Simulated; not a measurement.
# Structures of Be2Zn2C: which is lowest?

Plane-wave DFT with scalar-relativistic PAW potentials, cutoff 420 eV, Γ-centred meshes chosen by cell and gap, Gaussian smearing with energies taken to zero width. Every cell was relaxed (cell and atoms) in a run of its own, within the symmetry of its start. Functional: PBE.

Relaxed structures (starts from databases or built by putting these elements on another compound's sites):
A. P6_3/mmc, 10 atoms in the computed cell, a = 2.697 Å, c = 17.647 Å; sites (symmetry × multiplicity) Be 3m. × 4, Zn 3m. × 4, C -6m2 × 2; start: built
B. P-3m1, 5 atoms in the computed cell, a = 3.378 Å, c = 5.741 Å; sites (symmetry × multiplicity) Be 3m. × 2, Zn 3m. × 2, C -3m. × 1; start: built

Question: Rank them by energy. Could pressure change the order?

Answer:
| structure | group | E − E(lowest) (meV/atom) | V (Å³/atom) | gap on mesh (eV) |
| --- | --- | --- | --- | --- |
| A | P6_3/mmc | 0.0 | 11.11 | 0.00 |
| B | P-3m1 | 549 | 11.35 | 0.00 |

A is lowest, 549 meV/atom under B. The lowest is also the densest of these, so pressure wouldn't bring one of the others in at first order. Other structures may lie lower than all of these, and vibrations aren't counted.

Of two timed runs behind this (PBE cell relaxation; inputs of 5 to 10 atoms), the shorter took 76 s of wall time and the longer 2.1 min, on one thread of Arm Neoverse V2. Launch command: `dft run input.yaml --threads 1 --pin off --max-ram 2560MiB --backend cpu --events-out ev --progress --plain --runs-dir out`. The hosts were shared, and the program was a development build.
